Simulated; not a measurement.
Two states of TiSnPd

```
Sn Ti Pd
1.0
     4.40109    0.00000    0.00000
     2.15600   -3.77691    0.00000
     0.00000    0.00000   19.66970
Sn Ti Pd
1 1 1
Cartesian
  3.5659 -2.1225 8.5000
  1.4428 -0.9500 10.2706
  3.6967 -1.9569 11.1697
```

Level: r2SCAN, dipole correction along c; 500 eV; 5×5×1 (shifted by 0.5, 0.5, 0 steps) mesh; fermi-dirac occupations (width 0.1 eV); the program, fixed geometry.

State A: Ti2 up (collinear spin). State B: no moments (no spin polarisation).

Question: Compare the two self-consistent states.

Answer: State A is lower by 126.5 meV an atom at zero smearing; in free energy at this smearing B lies +107.1 meV an atom from A.

```tsv
state	free energy (meV/atom)	largest moment in a small sphere (μB)	net moment (μB/cell)	gap on mesh (eV)	pressure (GPa)	largest force (eV/Å)
A	0.0	1.24	1.93	metal	-1.5	0.83
B	107.1	0.00	0.00	metal	-2.0	0.91
```

Origin: a slab in vacuum, so it need not be a known compound. Caveats: the exchange-correlation potential is rough where the density is thin; the k mesh is coarse if the cell is a metal; stress is the mean over slab and vacuum.

Run times: of two timed runs behind this (inputs of 3 atoms), the shorter took 75 s of wall time and the longer 2.4 min, on one thread (processor not recorded). Launch command: `dft run input.yaml --threads 1 --pin off --max-ram 2560MiB --backend cpu --events-out ev --progress --plain --runs-dir out`. The program was a development build.
